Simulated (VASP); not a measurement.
# Settings for SiC: band gap

SiC, F-43m (no. 216), 2 atoms in the cell. TB-mBJ; PAW potentials Si, C (PBE set). VASP 6.6.1.

Wanted: smallest gap over path and mesh within 0.02 eV; direct gap, path and mesh within 0.02 eV.

POSCAR:
```
SiC
1.0
    0.0000000000      2.1790000000      2.1790000000
    2.1790000000      0.0000000000      2.1790000000
    2.1790000000      2.1790000000      0.0000000000
Si C
1 1
Direct
    0.0000000000      0.0000000000      0.0000000000
    0.7500000000      0.7500000000      0.7500000000
```

The series start from ENCUT (eV): 520; k mesh: 8 x 8 x 8; PREC: Accurate; LASPH: yes; EDIFF (eV): 1e-6; mixing and start: Broyden, LMIXTAU. Each series keeps the choices made before it, and each single choice may use up half of a tolerance. Times cover all steps of a run.

## ENCUT (eV)

| ENCUT (eV) | Smallest gap over path and mesh (eV) | Direct gap, path and mesh (eV) | Time (s) |
|---|---|---|---|
| 300 | 2.349 | 5.513 | 9.9 |
| 350 | 2.351 | 5.528 | 11 |
| 400 | 2.343 | 5.528 | 9.8 |
| 450 | 2.345 | 5.526 | 12 |
| 520 | 2.345 | 5.526 | 12 |
| 600 | 2.347 | 5.527 | 16 |
| 700 | 2.349 | 5.529 | 17 |
| 800 | 2.349 | 5.529 | 18 |
| 900 | 2.349 | 5.529 | 21 |
| 1000 | 2.349 | 5.529 | 21 |
| 1200 (reference) | 2.349 | 5.529 | 30 |

Chosen: 350, the loosest value from which every tighter one stays within half of the tolerance.

## k mesh

| k mesh | Smallest gap over path and mesh (eV) | Direct gap, path and mesh (eV) | Time (s) |
|---|---|---|---|
| 4 x 4 x 4 | 2.355 | 5.537 | 7.8 |
| 6 x 6 x 6 | 2.352 | 5.529 | 9.1 |
| 8 x 8 x 8 | 2.351 | 5.528 | 11 |
| 10 x 10 x 10 | 2.351 | 5.528 | 12 |
| 12 x 12 x 12 (reference) | 2.351 | 5.528 | 14 |

Chosen: 4 x 4 x 4.

## PREC

| PREC | Smallest gap over path and mesh (eV) | Direct gap, path and mesh (eV) | Time (s) |
|---|---|---|---|
| Low | 2.358 | 5.540 | 4.4 |
| Normal | 2.355 | 5.538 | 4.9 |
| Accurate (reference) | 2.355 | 5.537 | 7.8 |

Chosen: Low.

## LASPH

| LASPH | Smallest gap over path and mesh (eV) | Direct gap, path and mesh (eV) | Time (s) |
|---|---|---|---|
| no | 2.358 | 5.540 | 2.2 |
| yes (reference) | 2.358 | 5.540 | 4.4 |

Chosen: no.

## EDIFF (eV)

| EDIFF (eV) | Smallest gap over path and mesh (eV) | Direct gap, path and mesh (eV) | Time (s) |
|---|---|---|---|
| 0.001 | 2.358 | 5.540 | 1.9 |
| 0.0001 | 2.358 | 5.540 | 2.1 |
| 1e-5 | 2.358 | 5.540 | 2.2 |
| 1e-6 | 2.358 | 5.540 | 2.2 |
| 1e-7 (reference) | 2.358 | 5.540 | 2.3 |

Chosen: 0.001.

## Mixing and start

| Mixing and start | Smallest gap over path and mesh (eV) | Direct gap, path and mesh (eV) | Time (s) |
|---|---|---|---|
| Broyden, LMIXTAU | 2.358 | 5.540 | 1.9 |
| LMIXTAU off | 2.359 | 5.541 | 1.9 |
| IMIX 1, AMIX 0.2 | 2.356 | 5.539 | 2.3 |
| IMIX 1, AMIX 0.4 | 2.357 | 5.540 | 1.9 |
| AMIX 0.2 | 2.357 | 5.539 | 1.9 |
| no PBE start | 2.340 | 5.529 | 1.8 |

Chosen: Broyden, LMIXTAU; no other choice that stays within half of the tolerance saves 30 % of the time.

## All choices together

| Input | Smallest gap over path and mesh (eV) | Direct gap, path and mesh (eV) | Time (s) |
|---|---|---|---|
| program defaults, coarse mesh (naive) | 2.347 | 5.537 | 3.3 |
| chosen settings | 2.358 | 5.540 | 1.9 |
| reference settings throughout | 2.349 | 5.529 | 48 |

The tolerance is met.

## The input

INCAR.step1:
```
PREC = Low ; ENCUT = 350
EDIFF = 1E-5 ; ISMEAR = 0
SIGMA = 0.02 ; LREAL = F
LASPH = T ; GGA_COMPAT = F
ALGO = Normal ; NELM = 150
ISIF = 2 ; LWAVE = T
LCHARG = F ; GGA = PE
NBANDS = 11 ; KPAR = 4
```

INCAR.step2:
```
PREC = Low ; ENCUT = 350
EDIFF = 0.001 ; ISMEAR = 0
SIGMA = 0.02 ; LREAL = F
LASPH = F ; GGA_COMPAT = F
ALGO = Normal ; NELM = 300
ISIF = 0 ; LWAVE = F
LCHARG = F ; ISTART = 1
METAGGA = MBJ ; NBANDS = 11
LMIXTAU = T ; KPAR = 4
```

KPOINTS:
```
Automatic mesh
0
Gamma
  4 4 4
  0 0 0
```

KPOINTS_OPT:
```
path GXWKGLUWLK,UX
4
line-mode
reciprocal
 0.0000000000  0.0000000000  0.0000000000  G
 0.5000000000  0.0000000000  0.5000000000  X

 0.5000000000  0.0000000000  0.5000000000  X
 0.5000000000  0.2500000000  0.7500000000  W

 0.5000000000  0.2500000000  0.7500000000  W
 0.3750000000  0.3750000000  0.7500000000  K

 0.3750000000  0.3750000000  0.7500000000  K
 0.0000000000  0.0000000000  0.0000000000  G

 0.0000000000  0.0000000000  0.0000000000  G
 0.5000000000  0.5000000000  0.5000000000  L

 0.5000000000  0.5000000000  0.5000000000  L
 0.6250000000  0.2500000000  0.6250000000  U

 0.6250000000  0.2500000000  0.6250000000  U
 0.5000000000  0.2500000000  0.7500000000  W

 0.5000000000  0.2500000000  0.7500000000  W
 0.5000000000  0.5000000000  0.5000000000  L

 0.5000000000  0.5000000000  0.5000000000  L
 0.3750000000  0.3750000000  0.7500000000  K

 0.6250000000  0.2500000000  0.6250000000  U
 0.5000000000  0.0000000000  0.5000000000  X
```

Commands (each step's output is kept before the next begins):
```
cat potpaw_PBE.64/Si/POTCAR potpaw_PBE.64/C/POTCAR > POTCAR
cp INCAR.step1 INCAR
mpirun -np 4 vasp_std > vasp.out
cp INCAR.step2 INCAR
mpirun -np 4 vasp_std > vasp.out
```

The naive input happens to agree within the tolerance here, in 3.3 s.

Limits: With a threshold this loose another algorithm can end at slightly other gaps.

The chosen input took VASP 6.6.1 1.9 s on 4 cores (Intel Xeon Platinum 8259CL @ 2.50GHz (Skylake/Cascade Lake)), a shared host.

## An input that fails: ICHARG 11

VASP's message: ERROR: charge density could not be read from file CHGCAR for ICHARG>10.

Changes against the starting input:
```
(step 2)
+ ICHARG = 11
```
